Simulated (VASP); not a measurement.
# Ta2N3 (Ia-3) in VASP: settings compared

The runs below take Ta2N3 through relaxation of cell and atoms, with PBEsol, PBE.

All numbers are computed with VASP 6.6.1; they aren't measurements. Logs are shortened: lines on timing, memory, paths and dates and some standing lists are left out, and cuts for length are marked.

## Step 1: Starting point

It takes space group Ia-3 (No. 206, cubic). The conventional cell has a = 9.830 Å, b = 9.830 Å, c = 9.830 Å, α = 90.00°, β = 90.00°, γ = 90.00°. Ta (site symmetry 2) has 6 N at 2.05 to 2.17 Å as nearest neighbours. Ta (site symmetry -3) is surrounded by 6 N at 2.11 Å. Around N (site symmetry 1) lie 4 Ta at 2.05 to 2.17 Å.

The cell was built by a generator and needn't be a form met in nature.

## Step 2: Relaxation of cell and atoms, PBEsol

The input, INCAR:

```
SYSTEM = Ta2N3
ALGO = Normal ; EDIFF = 1E-6
EDIFFG = -0.01 ; ENCUT = 600
GGA = PS ; IBRION = 2
ISIF = 3 ; ISMEAR = 0
KPAR = 8 ; LASPH = .True.
LCHARG = .False. ; LREAL = Auto
LWAVE = .False. ; NELM = 80
NSW = 90 ; PREC = Accurate
SIGMA = 0.03
```

The input, KPOINTS:

```
k-points
0
Gamma
  4 4 4
  0 0 0
```

The input, POSCAR:

```
Ta2N3
1.0
   -4.9150000000      4.9150000000      4.9150000000
    4.9150000000     -4.9150000000      4.9150000000
    4.9150000000      4.9150000000     -4.9150000000
Ta N
16 24
Direct
    0.2500000000      0.2320000000      0.9820000000
    0.7500000000      0.2680000000      0.5180000000
    0.9820000000      0.2500000000      0.2320000000
    0.5180000000      0.7500000000      0.2680000000
    0.2320000000      0.9820000000      0.2500000000
    0.2680000000      0.5180000000      0.7500000000
    0.7500000000      0.7680000000      0.0180000000
    0.2500000000      0.7320000000      0.4820000000
    0.0180000000      0.7500000000      0.7680000000
    0.4820000000      0.2500000000      0.7320000000
    0.7680000000      0.0180000000      0.7500000000
    0.7320000000      0.4820000000      0.2500000000
    0.5000000000      0.5000000000      0.5000000000
    0.5000000000      0.0000000000      0.0000000000
    0.0000000000      0.5000000000      0.0000000000
    0.0000000000      0.0000000000      0.5000000000
    0.5250000000      0.7650000000      0.5300000000
    0.7350000000      0.9950000000      0.9700000000
    0.9750000000      0.5050000000      0.2400000000
    0.7650000000      0.7350000000      0.2600000000
    0.5300000000      0.5250000000      0.7650000000
    0.9700000000      0.7350000000      0.9950000000
    0.2400000000      0.9750000000      0.5050000000
    0.2600000000      0.7650000000      0.7350000000
    0.7650000000      0.5300000000      0.5250000000
    0.9950000000      0.9700000000      0.7350000000
    0.5050000000      0.2400000000      0.9750000000
    0.7350000000      0.2600000000      0.7650000000
    0.4750000000      0.2350000000      0.4700000000
    0.2650000000      0.0050000000      0.0300000000
    0.0250000000      0.4950000000      0.7600000000
    0.2350000000      0.2650000000      0.7400000000
    0.4700000000      0.4750000000      0.2350000000
    0.0300000000      0.2650000000      0.0050000000
    0.7600000000      0.0250000000      0.4950000000
    0.7400000000      0.2350000000      0.2650000000
    0.2350000000      0.4700000000      0.4750000000
    0.0050000000      0.0300000000      0.2650000000
    0.4950000000      0.7600000000      0.0250000000
    0.2650000000      0.7400000000      0.2350000000
```

Potentials or basis: VASP PAW PBE potentials, release 64 (Ta_pv, N).

The run is started by

```console
> cat potpaw_PBE.64/Ta_pv/POTCAR potpaw_PBE.64/N/POTCAR > POTCAR
> mpirun -np 8 vasp_std > vasp.out
```

OUTCAR:

```text
SYSTEM = Ta2N3
   EDIFF = 1E-6
   EDIFFG = -0.01
   ENCUT = 600
   GGA = PS
   IBRION = 2
   ISIF = 3
   ISMEAR = 0
   LASPH = .True.
   LREAL = Auto
   NELM = 80
   NSW = 90
   PREC = Accurate

 ion  position               nearest neighbor table
   1  0.250  0.232  0.982-  33 2.05  34 2.05  30 2.14  32 2.14  27 2.17  26 2.17  14 3.35  16 3.35
                            10 3.36  12 3.36   9 3.36  11 3.36  15 3.60  13 3.60   3 3.61   5 3.61
   2  0.750  0.268  0.518-  36 2.05  35 2.05  29 2.14  31 2.14  25 2.17  28 2.17  13 3.35  15 3.35
                            12 3.36  10 3.36  11 3.36   9 3.36  16 3.60  14 3.60   6 3.61   3 3.61
   3  0.982  0.250  0.232-  37 2.05  38 2.05  34 2.14  36 2.14  18 2.17  19 2.17  14 3.35  15 3.35
                             7 3.36   8 3.36  11 3.36  12 3.36  13 3.60  16 3.60   5 3.61   2 3.61
   4  0.518  0.750  0.268-  40 2.05  39 2.05  33 2.14  35 2.14  17 2.17  20 2.17  13 3.35  16 3.35
                             7 3.36   8 3.36  11 3.36  12 3.36  15 3.60  14 3.60   5 3.61   6 3.61
   5  0.232  0.982  0.250-  30 2.05  29 2.05  38 2.14  40 2.14  22 2.17  23 2.17  15 3.35  16 3.35
                             8 3.36  10 3.36   7 3.36   9 3.36  13 3.60  14 3.60   4 3.61   3 3.61
   6  0.268  0.518  0.750-  32 2.05  31 2.05  37 2.14  39 2.14  21 2.17  24 2.17  13 3.35  14 3.35
                             8 3.36  10 3.36   7 3.36   9 3.36  16 3.60  15 3.60   2 3.61   3 3.61
   7  0.750  0.768  0.018-  21 2.05  22 2.05  18 2.14  20 2.14  39 2.17  38 2.17  14 3.35  16 3.35
                             4 3.36   6 3.36   3 3.36   5 3.36  15 3.60  13 3.60  11 3.61  12 3.61
   8  0.250  0.732  0.482-  24 2.05  23 2.05  17 2.14  19 2.14  37 2.17  40 2.17  13 3.35  15 3.35
                             6 3.36   4 3.36   5 3.36   3 3.36  14 3.60  16 3.60  12 3.61  11 3.61
   9  0.018  0.750  0.768-  25 2.05  26 2.05  22 2.14  24 2.14  30 2.17  31 2.17  14 3.35  15 3.35
[... 37 lines left out ...]
  39  0.495  0.760  0.025-   4 2.05  14 2.11   6 2.14   7 2.17
  40  0.265  0.740  0.235-   4 2.05  15 2.11   5 2.14   8 2.17

  LATTYP: Found a body centered cubic cell.
 ALAT       =     9.8300000000

  Lattice vectors:

 A1 = (  -4.9150000000,   4.9150000000,   4.9150000000)
 A2 = (   4.9150000000,  -4.9150000000,   4.9150000000)
 A3 = (   4.9150000000,   4.9150000000,  -4.9150000000)

Analysis of symmetry for initial positions (statically):
=====================================================================
 Subroutine PRICEL returns:
 Original cell was already a primitive cell.

 Routine SETGRP: Setting up the symmetry group for a
 body centered cubic supercell.

 Subroutine GETGRP returns: Found 24 space group operations
 (whereof  6 operations were pure point group operations)
 out of a pool of 48 trial point group operations.

The static configuration has the point symmetry S_6 .
 The point group associated with its full space group is T_h .

Analysis of symmetry for dynamics (positions and initial velocities):
=====================================================================
 Subroutine PRICEL returns:
 Original cell was already a primitive cell.

 Routine SETGRP: Setting up the symmetry group for a
 body centered cubic supercell.

 Subroutine GETGRP returns: Found 24 space group operations
 (whereof  6 operations were pure point group operations)
 out of a pool of 48 trial point group operations.

The dynamic configuration has the point symmetry S_6 .
 The point group associated with its full space group is T_h .

 Subroutine INISYM returns: Found 24 space group operations
 (whereof  6 operations are pure point group operations),
 and found     1 'primitive' translations

----------------------------------------------------------------------------------------

                                     Primitive cell

  volume of cell :     474.9310

  direct lattice vectors                    reciprocal lattice vectors
    -4.915000000  4.915000000  4.915000000     0.000000000  0.101729400  0.101729400
     4.915000000 -4.915000000  4.915000000     0.101729400  0.000000000  0.101729400
     4.915000000  4.915000000 -4.915000000     0.101729400  0.101729400  0.000000000

  length of vectors
     8.513029719  8.513029719  8.513029719     0.143867097  0.143867097  0.143867097

  position of ions in fractional coordinates (direct lattice)
     0.250000000  0.232000000  0.982000000
     0.750000000  0.268000000  0.518000000
     0.982000000  0.250000000  0.232000000
     0.518000000  0.750000000  0.268000000
     0.232000000  0.982000000  0.250000000
     0.268000000  0.518000000  0.750000000
[... 32 lines left out ...]
     0.495000000  0.760000000  0.025000000
     0.265000000  0.740000000  0.235000000

  ion indices of the primitive-cell ions
[... 76 lines left out ...]
  0.500000  0.500000  0.250000     12.000000
  0.500000  0.500000  0.500000      1.000000
   k-points           NKPTS =      8   k-points in BZ     NKDIM =      8   number of bands    NBANDS=    177
   number of dos      NEDOS =    301   number of ions     NIONS =     40
   total plane-waves  NPLWV = 343000
   dimension x,y,z NGX =    70 NGY =   70 NGZ =   70
   dimension x,y,z NGXF=   140 NGYF=  140 NGZF=  140
   ions per type =              16  24
   NGX,Y,Z   is equivalent  to a cutoff of  13.67, 13.67, 13.67 a.u.
   NGXF,Y,Z  is equivalent  to a cutoff of  27.34, 27.34, 27.34 a.u.
 SYSTEM =  Ta2N3
   PREC   = accura    normal or accurate (medium, high low for compatibility)
   ISTART =      0    job   : 0-new  1-cont  2-samecut
   ICHARG =      2    charge: 1-file 2-atom 10-const
   ISPIN  =      1    spin polarized calculation?
   LNONCOLLINEAR =      F non collinear calculations
   LSORBIT =      F    spin-orbit coupling
   LASPH  =      T    aspherical Exc in radial PAW
   ENCUT  =  600.0 eV  44.10 Ry    6.64 a.u.  17.00 17.00 17.00*2*pi/ulx,y,z
   NELM   =     80;   NELMIN=  2; NELMDL= -5     # of ELM steps
   EDIFF  = 0.1E-05   stopping-criterion for ELM
   LREAL  =      T    real-space projection
   EDIFFG = -.1E-01   stopping-criterion for IOM
   NSW    =     90    number of steps for IOM
   IBRION =      2    ionic relax: 0-MD 1-quasi-New 2-CG
   NFREE  =      1    steps in history (QN), initial steepest desc. (CG)
   ISIF   =      3    stress and relaxation
   ISYM   =      2    0-nonsym 1-usesym 2-fastsym
   POTIM  = 0.5000    time-step for ionic-motion
   TEBEG  =    0.0;   TEEND  =   0.0 temperature during run
   PSTRESS=    0.0 pullay stress
   NELECT =     296.0000    total number of electrons
   NUPDOWN=      -1.0000    fix difference up-down
   EMIN   =  10.00;   EMAX   =-10.00  energy-range for DOS
   EFERMI =   0.00;   METHOD = LEGACY
   ISMEAR =     0;   SIGMA  =   0.03  broadening in eV -4-tet -1-fermi 0-gaus
   EFERMI_NEDOS =   21; number of points for ismear=-14 and -15
   IALGO  =     38    algorithm
   IMIX   =      4    mixing-type and parameters
     AMIX     =   0.40;   BMIX     =  1.00
     AMIX_MAG =   1.60;   BMIX_MAG =  1.00
  volume/ion in A,a.u.               =      11.87        80.12
  Fermi-wavevector in a.u.,A,eV,Ry     =   1.398391  2.642575 26.606148  1.955497
  Thomas-Fermi vector in A             =   2.521553
   LORBIT       =      0    0 simple, 1 ext, 2 COOP (PROOUT), +10 PAW based schemes
   GGA     = PS    functional components
   LHFCALC =     F    Hartree Fock is set to
   AEXX    =    0.0000 exact exchange contribution
   IVDW    =     0    specifies the selected vdW correction
   LEPSILON=     F    determine dielectric tensor
   LRPA    =     F    only Hartree local field effects (RPA)
 conjugate gradient relaxation of ions
 non-spin polarized calculation
 Gauss-broadening in eV      SIGMA  =   0.03
  energy-cutoff  :      600.00
  volume of cell :      474.93
 maximum number of plane-waves:     15908
 NGX is ok and might be reduce to    70
   NGX = 33   NGY = 33   NGZ = 33

--------------------------------------- Ionic step        1  -------------------------------------------

 number of electron     296.0000003 magnetization

 Free energy of the ion-electron system (eV)
  ---------------------------------------------------
  ext. energy  EPLUGINS =         0.00000000
  ---------------------------------------------------
  free energy    TOTEN  =      -445.03405316 eV

  energy without entropy =     -445.02322786  energy(sigma->0) =     -445.02864051

------------------------ aborting loop because EDIFF is reached ----------------------------------------

  FORCE on cell =-STRESS in cart. coord.  units (eV):
  Direction    XX          YY          ZZ          XY          YZ          ZX
  --------------------------------------------------------------------------------------
  -------------------------------------------------------------------------------------
  Total      -16.2328815    -16.2328815    -16.2328815     -0.0000000      0.0000000      0.0000000
  in kB      -54.7615388    -54.7615388    -54.7615388     -0.0000000      0.0000000      0.0000000
  external PRESSURE =     -54.7615388 kB  Pullay stress =       0.0000000 kB
[... 203 lines left out ...]
  FREE ENERGIE OF THE ION-ELECTRON SYSTEM (eV)
  ---------------------------------------------------
  free  energy   TOTEN  =      -448.4791849428 eV

  energy  without entropy=     -448.4700760682  energy(sigma->0) =     -448.47463051

[... ionic steps 4 to 17 ...]

--------------------------------------- Ionic step       18  -------------------------------------------

 number of electron     295.9999999 magnetization

------------------------ aborting loop because EDIFF is reached ----------------------------------------
[... 143 lines left out ...]
--------------------------------------- Ionic step       20  -------------------------------------------

 number of electron     295.9999999 magnetization

 Free energy of the ion-electron system (eV)
  ---------------------------------------------------
  ext. energy  EPLUGINS =         0.00000000
  ---------------------------------------------------
  free energy    TOTEN  =      -450.42801637 eV

  energy without entropy =     -450.41568142  energy(sigma->0) =     -450.42184889

 E-fermi :   7.0312     XC(G=0): -12.3740

 val. band max:        7.0307717307   @ k =   0.2500   0.0000   0.0000
 cond. band min:       7.0386070098   @ k =  -0.2500   0.2500   0.2500
 fundamental gap:      0.0078352790
 Fermi energy:         7.0311812788

 k-point     1 :       0.0000    0.0000    0.0000
  band No.  band energies     occupation
      1     -29.4111      2.00000
      2     -29.4111      2.00000
      3     -29.4111      2.00000
      4     -29.3433      2.00000
      5     -29.3433      2.00000
      6     -29.3433      2.00000
[... 1293 lines left out ...]
    159       7.8304      0.00000
    160       7.8304      0.00000
 [bands above 160 left out]

------------------------ aborting loop because EDIFF is reached ----------------------------------------

  FORCE on cell =-STRESS in cart. coord.  units (eV):
  Direction    XX          YY          ZZ          XY          YZ          ZX
  --------------------------------------------------------------------------------------
  -------------------------------------------------------------------------------------
  Total       -0.0056425     -0.0056425     -0.0056425     -0.0000000      0.0000000      0.0000000
  in kB       -0.0196442     -0.0196442     -0.0196442     -0.0000000      0.0000000      0.0000000
  external PRESSURE =      -0.0196442 kB  Pullay stress =       0.0000000 kB
[... 55 lines left out ...]
  FREE ENERGIE OF THE ION-ELECTRON SYSTEM (eV)
  ---------------------------------------------------
  free  energy   TOTEN  =      -450.4280163699 eV

  energy  without entropy=     -450.4156814192  energy(sigma->0) =     -450.42184889

 reached required accuracy - stopping structural energy minimisation
```

Wall time 43 min (8 MPI ranks of Intel Xeon 6975P-C (Granite Rapids), shared host); peak memory 1.2 GiB.

Results:

```
Free energy                            : -450.4280 eV
Relaxed volume                         : 11.51 Å³/atom
Relaxed cell                           : a = 8.424 Å, b = 8.424 Å, c = 8.424 Å, α = 109.47°, β = 109.47°, γ = 109.47°
Space group after relaxing (to 0.05 Å) : Ia-3 (No. 206)
Energy gained by relaxing              : 134.8 meV/atom
Ionic steps                            : 20
Pressure after relaxing                : 0.0 GPa
Largest force after relaxing           : 0.005 eV/Å
Band gap on the k mesh                 : none (metal or under the smearing width)
```

Forces in eV/Å, atoms in the order of the input:
```
Ta  -0.004  0.000  0.000
Ta   0.004  0.000  0.000
Ta   0.000 -0.004  0.000
Ta   0.000  0.004  0.000
Ta   0.000  0.000 -0.004
Ta   0.000  0.000  0.004
Ta   0.004  0.000  0.000
Ta  -0.004  0.000  0.000
Ta   0.000  0.004  0.000
Ta   0.000 -0.004  0.000
Ta   0.000  0.000  0.004
Ta   0.000  0.000 -0.004
Ta   0.000  0.000  0.000
Ta   0.000  0.000  0.000
Ta   0.000  0.000  0.000
Ta   0.000  0.000  0.000
N    0.002  0.004  0.003
N   -0.002 -0.004  0.003
N    0.002 -0.004 -0.003
N   -0.002  0.004 -0.003
N    0.003  0.002  0.004
N    0.003 -0.002 -0.004
N   -0.003  0.002 -0.004
N   -0.003 -0.002  0.004
N    0.004  0.003  0.002
N   -0.004  0.003 -0.002
N   -0.004 -0.003  0.002
N    0.004 -0.003 -0.002
N   -0.002 -0.004 -0.003
N    0.002  0.004 -0.003
N   -0.002  0.004  0.003
N    0.002 -0.004  0.003
N   -0.003 -0.002 -0.004
N   -0.003  0.002  0.004
N    0.003 -0.002  0.004
N    0.003  0.002 -0.004
N   -0.004 -0.003 -0.002
N    0.004 -0.003  0.002
N    0.004  0.003 -0.002
N   -0.004  0.003  0.002
```

The path:
```
step  energy change (eV)  largest force (eV/Å)  pressure (GPa)  volume (Å³)
   1              0.0000                1.7634           -5.48       474.93
   2             -3.4162                0.9882           11.21       447.58
   3             -3.4451                0.9427           13.26       444.82
   4             -4.7826                0.8328            2.35       458.92
   5             -4.7837                0.8200            2.62       458.53
   6             -5.0629                0.3486           -1.43       463.90
   7             -5.0715                0.2629           -2.21       465.03
   8             -5.1600                0.3931           -0.08       461.36
   9             -5.1765                0.4869            1.44       458.89
  10             -5.2542                0.4059            1.05       459.18
  11             -5.3552                0.1870            0.13       459.93
  12             -5.3595                0.1969           -0.08       460.11
  13             -5.3868                0.0840            0.08       459.93
  14             -5.3918                0.0449            0.19       459.82
  15             -5.3918                0.0446            0.18       459.82
  16             -5.3931                0.0263           -0.24       460.50
  17             -5.3931                0.0270           -0.21       460.46
  18             -5.3938                0.0193            0.07       460.09
  19             -5.3938                0.0173            0.03       460.15
  20             -5.3940                0.0052            0.00       460.21
```

Final structure:
```xyz
40
Lattice="-4.8637 4.8637 4.8637 4.8637 -4.8637 4.8637 4.8637 4.8637 -4.8637" Properties=species:S:1:pos:R:3 pbc="T T T"
Ta    4.4802    4.8637   -2.4318
Ta    0.3835    4.8637    2.4318
Ta   -2.4318    4.4802    4.8637
Ta    2.4318    0.3835    4.8637
Ta    4.8637   -2.4318    4.4802
Ta    4.8637    2.4318    0.3835
Ta    0.3835    0.0000    7.2955
Ta    4.4802    0.0000    2.4318
Ta    7.2955    0.3835    0.0000
Ta    2.4318    4.4802    0.0000
Ta    0.0000    7.2955    0.3835
Ta    0.0000    2.4318    4.4802
Ta    2.4318    2.4318    2.4318
Ta   -2.4318    2.4318    2.4318
Ta    2.4318   -2.4318    2.4318
Ta    2.4318    2.4318   -2.4318
N     3.8592    1.5058    3.6947
N     5.8681    3.3579    3.6947
N    -1.0044    3.3579    6.0326
N     1.0044    1.5058    6.0326
N     3.6947    3.8592    1.5058
N     3.6947    5.8681    3.3579
N     6.0326   -1.0044    3.3579
N     6.0326    1.0044    1.5058
N     1.5058    3.6947    3.8592
N     3.3579    3.6947    5.8681
N     3.3579    6.0326   -1.0044
N     1.5058    6.0326    1.0044
N     1.0044    3.3579    1.1689
N    -1.0044    1.5058    1.1689
N     5.8681    1.5058   -1.1689
N     3.8592    3.3579   -1.1689
N     1.1689    1.0044    3.3579
N     1.1689   -1.0044    1.5058
N    -1.1689    5.8681    1.5058
N    -1.1689    3.8592    3.3579
N     3.3579    1.1689    1.0044
N     1.5058    1.1689   -1.0044
N     1.5058   -1.1689    5.8681
N     3.3579   -1.1689    3.8592
```

Caveat: the PAW data sets were made with another functional, which shifts forces and pressure a little.

[end of part 1 of 3]
